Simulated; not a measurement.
Computed with DFT PBE, scalar-relativistic, plane waves, PAW. All cells share a 420 eV cutoff and Γ-centred k meshes spaced about 0.3 Å⁻¹ or finer (0.25 for metals, 2π included). No spin polarisation.

Temperature and zero-point effects are left out.

Compare these two cells of Hf5H2, each relaxed at this level.

1.

```xyz
7
Lattice="3.2330 0.0000 0.0000 -1.6165 2.7999 0.0000 0.0000 0.0000 13.1673" Properties=species:S:1:pos:R:3 pbc="T T T"
Hf    0.0000    0.0000    0.0000
Hf    1.6165    0.9333   10.3804
Hf    0.0000    1.8666    2.7869
Hf    1.6165    0.9333    5.2844
Hf    0.0000    1.8666    7.8829
H     0.0000    0.0000    1.9948
H     0.0000    0.0000   11.1725
```

2.

```xyz
7
Lattice="3.2047 0.0000 0.0000 -1.6023 2.7753 0.0000 0.0000 0.0000 13.2515" Properties=species:S:1:pos:R:3 pbc="T T T"
Hf    1.6023    0.9251    5.1318
Hf    0.0000    1.8502    8.1198
Hf    0.0000    0.0000    0.0000
Hf    1.6023    0.9251   10.6883
Hf    0.0000    1.8502    2.5633
H     1.6023    0.9251    7.2183
H     0.0000    1.8502    6.0332
```

Question: Which would you expect to be lower, and how large is the difference?

Answer: Cell 1 is lower, by 20 meV/atom. Cell 1 has space group P-3m1 (No. 164), 17.0 Å³/atom and no gap on its mesh; cell 2 has space group P-3m1 (No. 164), 16.8 Å³/atom and no gap. Counting Hf atoms around H (those within 1.25 times the shortest such distance or 1.15 times the sum of covalent radii), cell 1 and cell 2 both have H 4. Both come from trial cells of a structure search.

For metals, differences of a few meV/atom aren't resolved. These runs have no spin–orbit coupling, which can matter for Hf. With hydrogen, zero-point motion can shift such differences by 10 meV/atom or more. With atoms moved at random, cell 1 and cell 2 came back.

Wall-clock times, where recorded: PBE cell relaxation (2 runs, 7 atoms), 1.9 to 2.2 min each on one thread; PBE phonon run, 8 min on 3 threads. They ran on Intel Xeon 6975P-C (Granite Rapids). Launch command of the longest: `dft run input.yaml --threads 3 --pin off --max-ram 7680MiB --backend cpu --events-out ev --progress --plain --runs-dir out`. This isn't a like-for-like benchmark. The hosts were shared with other jobs. The program was a development build.
